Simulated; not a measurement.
Computed with DFT PBE, scalar-relativistic, plane waves, PAW. Settings: cutoff 420 eV, Γ-centred meshes spaced at most about 0.3 Å⁻¹, and about 0.25 Å⁻¹ or finer for metals (2π included), Gaussian smearing. No spin polarisation.

These are static total energies at zero pressure.

Compare these two cells of Sc₃SiF, each relaxed at this level.

1.

```cif
data_structure
_symmetry_space_group_name_H-M 'Pm-3m'
_symmetry_Int_Tables_number 221
_cell_length_a 4.3881
_cell_length_b 4.3881
_cell_length_c 4.3881
_cell_angle_alpha 90.000
_cell_angle_beta 90.000
_cell_angle_gamma 90.000
_cell_volume 84.50
loop_
_atom_site_label
_atom_site_type_symbol
_atom_site_symmetry_multiplicity
_atom_site_Wyckoff_symbol
_atom_site_fract_x
_atom_site_fract_y
_atom_site_fract_z
_atom_site_occupancy
Sc1 Sc 3 c 0.50000 0.50000 0.00000 1
Si1 Si 1 a 0.00000 0.00000 0.00000 1
F1 F 1 b 0.50000 0.50000 0.50000 1
```

2.

```cif
data_structure
_symmetry_space_group_name_H-M 'Pm-3m'
_symmetry_Int_Tables_number 221
_cell_length_a 5.0622
_cell_length_b 5.0622
_cell_length_c 5.0622
_cell_angle_alpha 90.000
_cell_angle_beta 90.000
_cell_angle_gamma 90.000
_cell_volume 129.72
loop_
_atom_site_label
_atom_site_type_symbol
_atom_site_symmetry_multiplicity
_atom_site_Wyckoff_symbol
_atom_site_fract_x
_atom_site_fract_y
_atom_site_fract_z
_atom_site_occupancy
Sc1 Sc 3 c 0.00000 0.50000 0.50000 1
Si1 Si 1 b 0.50000 0.50000 0.50000 1
F1 F 1 a 0.00000 0.00000 0.00000 1
```

Question: Which arrangement of the elements on these sites is preferred, and by what margin?

Answer: Cell 1 is lower, by 0.81 eV/atom. The two share one framework of sites and differ in which element sits where. Cell 1 has the antiperovskite type, space group Pm-3m (No. 221), 16.9 Å³/atom and no gap on its mesh; cell 2 has the antiperovskite type, space group Pm-3m (No. 221), 25.9 Å³/atom and no gap. Counting Sc or Si atoms around F (for each partner element, those within 1.25 times its shortest distance or 1.15 times the sum of covalent radii, where it is the nearest in units of that sum or under 1.3; the shortest distance is added where it is long for a bond), cell 1 has F 6 and cell 2 has F 12 from 3.6 Å. The denser one is the lower, and pressure would at first widen the difference. In cell 1, Sc is surrounded by 2 F at 2.19 Å, 4 Si at 3.10 Å and 8 Sc at 3.10 Å; around Si lie 12 Sc at 3.10 Å; F is surrounded by 6 Sc at 2.19 Å. In cell 2, around Sc lie 2 Si at 2.53 Å, 4 F at 3.58 Å and 8 Sc at 3.58 Å; around Si lie 6 Sc at 2.53 Å; around F lie 12 Sc at 3.58 Å (long contacts). Both come from invented guesses. Shaken at random and relaxed again, cell 1 falls into a cell with space group P4mm (No. 99), 6 meV/atom lower, so it is a saddle point or a shallow minimum. The lowest form computed isn't among them: it has space group P6_3/mmc (No. 194), 16.6 Å³/atom and lies 184 meV/atom below the best shown.
